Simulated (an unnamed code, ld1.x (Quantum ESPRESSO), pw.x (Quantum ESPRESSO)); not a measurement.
**From atom to crystal: TM potential for Li (Z = 3)**

lithium (Li), norm-conserving Troullier–Martins (Kleinman–Bylander form), made with ld1.x (Quantum ESPRESSO) 7.5 (PBE, scalar-relativistic). Core [He], reference 2s1 2p0. Waves: 2p (bound, empty): rc 4.20 bohr; 3d channel at 0.35 Ry: rc 4.10 bohr; 2s (bound): rc 2.00 bohr. Local part: the s channel. Core correction: a·sin(br)/r model core, default radius (core density twice the valence density).

Atomic tests: cutoffs needed: 6 Ry and 6 Ry (the cutoffs (Ry, on a coarse ladder) from which the occupation-weighted sum of valence levels, in a spherical-Bessel basis at the reference potential, stays within 10 and 1 mRy of its value at 400 Ry); ghost test: no extra level below or beside the all-electron valence levels (p, d, s, f tested) (spherical-Bessel basis up to 400 Ry, 20 bohr box); largest excitation error: -6.1 meV (all-electron minus pseudo) for 2s0 2p1, out of 2 test configurations.

Crystal test: bcc Li in pw.x 7.5, no spin, 13³ k-points, Fermi–Dirac smearing 0.01 Ry, cutoffs 50/200 Ry. The reference is all-electron LAPW (unnamed code) with the same functional, mesh and smearing; V0 and B0 come from Birch–Murnaghan fits to the pressures at five volumes. Errors are pseudo minus all-electron; Δ is the rms difference of the E(V) curves that follow from these fits, minima aligned, over ±6 % about the mean V0. Mesh and smearing are coarse, so the numbers serve the comparison and aren't converged zero-temperature values; the lattice is a test structure that the element need not adopt.

All-electron: a0 = 3.436 Å (V0 = 20.29 Å³/atom), B0 = 13.8 GPa.

**Question.** How far does the potential miss the all-electron equation of state?

**Answer.** mean pressure error (GPa): -0.87. The pressure does not cross zero within the volumes sampled, so no fit is given. The largest radius (4.20 bohr) exceeds half the bond length (2.82 bohr), so the spheres overlap, which is one possible source of error among others. This is a poor potential for the solid.

```tsv
V (Å³/atom)	P all-electron (GPa)	P pseudo (GPa)
19.352	0.71	-0.35
19.862	0.30	-0.65
20.371	-0.05	-0.91
20.880	-0.38	-1.15
21.390	-0.67	-1.37
```

**Question.** At the middle volume, how do free energy and pressure move when the wave cutoff is lowered (ecutrho kept at four times it)?

**Answer.**

```
cutoff (Ry)  shift of F (meV/atom)  shift of P (GPa)
         22                   +1.3             +0.01
         30                   +0.7             -0.01
         40                   +0.1             -0.00
```

The run at the middle volume (84 k-points, 4 iterations) took about 2.9 s on one core of a shared host (Intel(R) Xeon(R) Platinum 8488C, 192 threads, 744 GiB, load 72).
